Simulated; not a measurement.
All numbers below come from DFT PBE, scalar-relativistic, plane waves, PAW. All cells share a 420 eV cutoff and Γ-centred k meshes spaced at most about 0.3 Å⁻¹ (about 0.25 or finer for metals, 2π included). Collinear spin in cells that started with moments and kept them past the coarse steps, no spin elsewhere.

All energies are static (0 K, no zero-point motion).

Two relaxed structures of EuH₄:

1. (site moments Eu 6.0 μB)

```xyz
5
Lattice="-2.0357 2.0357 3.4128 2.0357 -2.0357 3.4128 2.0357 2.0357 -3.4128" Properties=species:S:1:pos:R:3 pbc="T T T"
Eu    0.0000    0.0000    0.0000
H     0.0000    0.0000    4.5423
H     0.0000    2.0357    0.0000
H     2.0357    0.0000    0.0000
H     0.0000    0.0000    2.2832
```

2. (site moments Eu 6.1 μB)

```xyz
5
Lattice="3.6636 0.0000 0.0000 -1.8318 3.1728 0.0000 0.0000 0.0000 3.8674" Properties=species:S:1:pos:R:3 pbc="T T T"
Eu    0.0000    0.0000    1.9337
H     1.8318    0.0000    0.0000
H    -0.9159    1.5864    0.0000
H     0.9159    1.5864    0.0000
H     0.0000    0.0000    0.0000
```

Problem. Which form is favoured at zero pressure, and by what margin per atom?

Solution. Cell 1 is lower, by 111 meV/atom. Cell 1 has space group I4/mmm (No. 139), 11.3 Å³/atom and no gap on its mesh; cell 2 has space group P6/mmm (No. 191), 9.0 Å³/atom and no gap. Counting H atoms around Eu (those within 1.25 times the shortest such distance or 1.15 times the sum of covalent radii; a plus sign parts nearer from farther groups), cell 1 has Eu 4+2 and cell 2 has Eu 2. The lower one is the more open, so pressure narrows the difference. Even the lower one lies +0.42 eV/atom against the reference forms of the elements (uncorrected), so neither is stable at this level. In cell 1, Eu is surrounded by 4 H at 2.04 Å and 2 H at 2.28 Å; H on a site of symmetry 4mm has 5 H at 2.26–2.33 Å and 1 Eu at 2.28 Å; around H on a site of symmetry mmm lie 2 Eu at 2.04 Å and 4 H at 2.33 Å. In cell 2, around Eu lie 2 H at 1.93 Å; H on a site of symmetry mmm is surrounded by 6 H at 1.83 Å (long contacts); H on a site of symmetry 6/mmm has 6 H at 1.83 Å and 2 Eu at 1.93 Å. Both come from invented guesses. A third cell relaxed alike, in I4/mmm, lies 0.69 eV/atom below the lower of the two.

With hydrogen, zero-point motion can shift such differences by 10 meV/atom or more. The 4f shell of Eu is treated without a Hubbard U, which places its levels poorly. Another magnetic order may lie lower. Cells relaxed within their symmetry can be saddle points.

Cost: 3 of the runs behind this (PBE cell relaxation; inputs of 5 atoms) needed 34 to 71 s of wall time each, on one thread of Intel Xeon 6975P-C (Granite Rapids). Launch command: `dft run input.yaml --threads 1 --pin off --max-ram 2560MiB --backend cpu --events-out ev --progress --plain --runs-dir out`. The hosts were shared, and the program was a development build.
